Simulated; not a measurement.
What a trial cell of YOs2 relaxes into

The calculation used an electronic-structure code, DFT PBE, scalar-relativistic, plane waves, PAW. Cutoff 420 eV, Γ-centred k mesh, Gaussian smearing, no spin polarisation in the final step.

The start puts YOs2 on the MoSi2 (C11b) structure type (I4/mmm, No. 139), with Y in place of Mo, Os in place of Si, at a guessed volume.

```
CELL_PARAMETERS angstrom
-1.75396 1.75396 4.30269
1.75396 -1.75396 4.30269
1.75396 1.75396 -4.30269
ATOMIC_POSITIONS crystal
Y 0.00000 0.00000 0.00000
Os 0.66500 0.66500 0.00000
Os 0.33500 0.33500 0.00000
```

Cell and atoms relax at zero pressure; the relaxation can't lower the symmetry of the start. After a coarse first stage the cell is made exact in the group found at 0.06 Å.

Energies over the elements count from the elements' standard structures at the same level, with no empirical corrections.

Problem. Describe the relaxed structure.

Solution. It keeps I4/mmm (No. 139), but not the shape of the type it started on. Conventional cell: a = 2.945 Å, c = 12.455 Å. Y has 4 Y at 2.94 Å and 8 Os at 3.13 Å; Os is coordinated by 4 Os at 2.60 Å, 4 Os at 2.94 Å and 4 Y at 3.13 Å.

Space group I4/mmm (No. 139). a = 2.945 Å, b = 2.945 Å, c = 12.455 Å, α = 90.00°, β = 90.00°, γ = 90.00°
```
atom site symmetry x y z
   Y    2a     4/mmm  0.0000  0.0000  0.0000
  Os    4e       4mm  0.5000  0.5000  0.1876
```

Problem. What are its volume, energy, density and gap?

Solution. The volume per atom is 18.00 Å³. The density is 14.43 g/cm³, the energy over the elements is 0.08 eV/atom and the gap on the 22×22×22 mesh is 0 eV (a metal).

The final run used a 22×22×22 mesh on its 3-atom cell and 0.10 eV smearing. The k mesh leaves about 4 meV/atom of noise in metals. Spin–orbit coupling is left out. Symmetry constrained the relaxation, so the result can be a saddle point. The steps took roughly 4 core-minutes in all.